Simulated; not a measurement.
The cell is BiB2As, ordered on the zincblende lattice (R3m) with 4 atoms a cell; cell and atoms were relaxed with r2SCAN. The symmetry is R3m (No. 160, trigonal); a = 3.636 Å, c = 17.888 Å in the conventional setting, 17.06 Å³ an atom. As is surrounded by 4 B at 2.04–2.20 Å; Bi is surrounded by 4 B at 2.28–2.39 Å; B is surrounded by 3 As at 2.20 Å and 1 Bi at 2.39 Å; B is surrounded by 1 As at 2.04 Å and 3 Bi at 2.28 Å.

```xyz
4
Lattice="1.8178 1.0495 5.9627 -1.8178 1.0495 5.9627 0.0000 -2.0990 5.9627" Properties=species:S:1:pos:R:3 pbc="T T T"
As    0.0000    0.0000    0.0343
Bi    0.0000    0.0000    8.9302
B     0.0000    0.0000   11.3172
B     0.0000    0.0000    2.0786
```

3 runs of the program on this cell differ in the functional (and in the settings that go with it). Levels are in eV from each run's valence top; v1 is the last filled band, c1 the first empty one.

Run A, mean stress -1.6 GPa (compression positive):

| point | v5 | v3 | v1 | c1 | c2 | c3 |
| --- | --- | --- | --- | --- | --- | --- |
| Γ | -2.78 | -0.74 | 0.00 | 1.17 | 2.49 | 3.09 |
| T | -5.30 | -2.55 | -0.71 | 1.14 | 3.00 | 3.95 |
| H₂ | -8.74 | -5.68 | -3.36 | 2.08 | 2.73 | 5.48 |

Run B, mean stress 0.0 GPa (compression positive):

| point | v5 | v3 | v1 | c1 | c2 | c3 |
| --- | --- | --- | --- | --- | --- | --- |
| Γ | -2.70 | -0.72 | 0.00 | 0.65 | 1.88 | 2.53 |
| T | -5.12 | -2.49 | -0.71 | 0.62 | 2.49 | 3.36 |
| H₂ | -8.33 | -5.42 | -3.27 | 1.65 | 2.33 | 4.92 |

Run C, mean stress -1.8 GPa (compression positive):

| point | v5 | v3 | v1 | c1 | c2 | c3 |
| --- | --- | --- | --- | --- | --- | --- |
| Γ | -2.82 | -0.74 | 0.00 | 1.82 | 3.14 | 3.74 |
| T | -5.40 | -2.59 | -0.73 | 1.78 | 3.65 | 4.63 |
| H₂ | -8.85 | -5.78 | -3.41 | 2.74 | 3.39 | 6.18 |

Question: Match the runs to r2SCAN, HSE06, PBE0.

Answer: A is HSE06, B is r2SCAN, C is PBE0. In order of the gap: r2SCAN 0.45, HSE06 0.84, PBE0 1.49 eV. The stress vanishes for r2SCAN, which relaxed the cell.

The calculation is spin-unpolarised, and the structure need not be a phase that has been made.

Spin-orbit coupling is left out; in compounds of Pb, Bi, Tl or Hg it can lower a gap by up to about 1 eV, split its edges or invert the bands.

The program warns that its thresholds are loose for a hybrid's stress.

Wall time of the runs with 4 atoms in the input: PBE band structure, 6.6 s; r2SCAN single point, 11 s; PBE relaxation, 33 s; r2SCAN relaxation, 41 s; HSE06 single point, 3.6 min; PBE0 single point, 3.7 min. They ran on 2 threads of Intel Xeon Platinum 8375C (Ice Lake). Launch command: `dft run input.yaml --threads 2 --pin off --max-ram 2211MiB --backend cpu --events-out ev --progress --plain --runs-dir out`. Each time covers all that its run computed. The hosts were shared with other jobs. The program was a development build.
